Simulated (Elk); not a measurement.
## A metal with nuclear charge 45.00 (Rh)

Elk 11.2.3 (with local patches), all-electron APW+lo, PBE, scalar-relativistic bands, R·Kmax = 7.5, lmax = 8, energies extrapolated to zero smearing, Fermi–Dirac smearing of 0.082 eV, spheres of 2.36 bohr, meshes bcc 18×18×18, fcc 17×17×17, hcp 16×16×9; all structures at 14.05 Å³/atom, hcp at c/a = 1.62. For eight real non-magnetic metals such differences agreed with a second LAPW code within 2 meV/atom on the same meshes, but the meshes themselves leave up to 10 meV/atom. N(EF) comes from the interpolated density of states. The volume was set, not relaxed.

(1) Which structure is lowest at this volume?

## Answers

(1) fcc, 40 meV/atom below hcp:

| structure | E − E(bcc, no spin) (meV/atom) | N(EF), interpolated DOS (states/eV/atom) |
| --- | --- | --- |
| bcc | 0.0 | 2.16 |
| fcc | -370.9 | 1.42 |
| hcp | -330.7 | 1.78 |

Timing: 3 timed runs behind this took 29 to 76 s of wall time each, on one thread of Arm Neoverse N1. Launch command: `OMP_NUM_THREADS=1 elk`. The hosts were shared, so the times are rough.
